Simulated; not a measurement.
## Formation energy of IrP₂ (CdI2-type structure)

The computed numbers are results of PBE, scalar-relativistic (no spin polarisation) in a plane-wave PAW code at 420 eV, Γ-centred 12×12×8 mesh, 0.05 eV Gaussian smearing; PAW files: the program's generated set soft_2.

The structure was built from a prototype; whether the compound forms in it isn't claimed.

Symmetry: P-3m1, No. 164, trigonal system. Conventional cell: a = 3.314 Å, b = 3.314 Å, c = 4.746 Å, α = 90.00°, β = 90.00°, γ = 120.00°. Ir (site symmetry -3m) is surrounded by 6 P at 2.42 Å. Around P (site symmetry 3m) lie 3 Ir at 2.42 Å and 3 P at 2.61 Å. (Shells end 15 % past the nearest neighbour.)

The elements were computed in their standard states with the same datasets, cutoff and functional. Total energies depend on the potentials used, so only differences within one code and one set of settings carry meaning.

Energy of the relaxed cell (3 atoms, smearing extrapolated to zero): -13446.950 eV. Elements, in eV/atom: Ir -11935.311, P -755.674.

**Question.** What is the formation energy?

**Answer.** [-13446.950 − (1 × -11935.311 + 2 × -755.674)] / 3 = -0.10 eV/atom, or -9 kJ per mole of atoms.

The value is for 0 K, without zero-point energy. A negative value shows stability against the elements alone, not against other compounds or structures.

The calculation's cell holds 27 valence electrons, an odd number. Without magnetic order each band takes two, so one stays part-filled and the crystal must be a metal. (Only strong correlation, outside this picture, could make a Mott insulator of it.)

Spin–orbit coupling, which matters for such heavy elements, is left out. Spin polarisation wasn't tried.

Time and hardware: the PBE single point behind this (3 atoms in its input) took 22 s of wall time on 2 threads of Arm Neoverse V2, with a peak memory of 0.49 GiB. The command was `dft run input.yaml --threads 2 --pin off --max-ram 2662MiB --backend cpu --events-out ev --progress --plain --runs-dir out`. The host was shared with other jobs. The program was a development build.
